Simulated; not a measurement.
Lu, simple cubic: geometry optimisation

These are results of DFT, revPBE, plane waves (420 eV) with PAW, scalar-relativistic, not measurements. (PAW data from PBE, frozen cores regenerated.)

k-point mesh 10×10×10, Fermi-Dirac smearing 0.1 eV, no spin polarisation. Cell and atoms relax.

Starting structure:

```
Lu
1.0
     3.17004    0.00000    0.00000
     0.00000    3.17004    0.00000
     0.00000    0.00000    3.17004
Lu
1
Cartesian
  0.0000 0.0000 0.0000
```

Problem. What cell does the relaxation end in?

Solution. Pm-3m with a = 3.251 Å; 34.36 Å³ per atom against 31.86 at the start (7.9 %).

Problem. How much energy does the relaxation gain?

Solution. 17.5 meV per atom.

Path of the relaxation (the plane waves are chosen anew near the end, which can shift the energy a little):

```
step  E − E(final) (meV/atom)  V (Å³/atom)  P (GPa)  max force (eV/Å)
   0                    17.53       31.856     2.30             0.000
   1                     1.33       33.848     0.45             0.000
   2                     0.69       34.364     0.03             0.000
   3                     0.00       34.364     0.04             0.000
```

Timing: the revPBE relaxation behind this needed 3.7 s (wall time) on 2 threads (processor not recorded). The program was a development build.
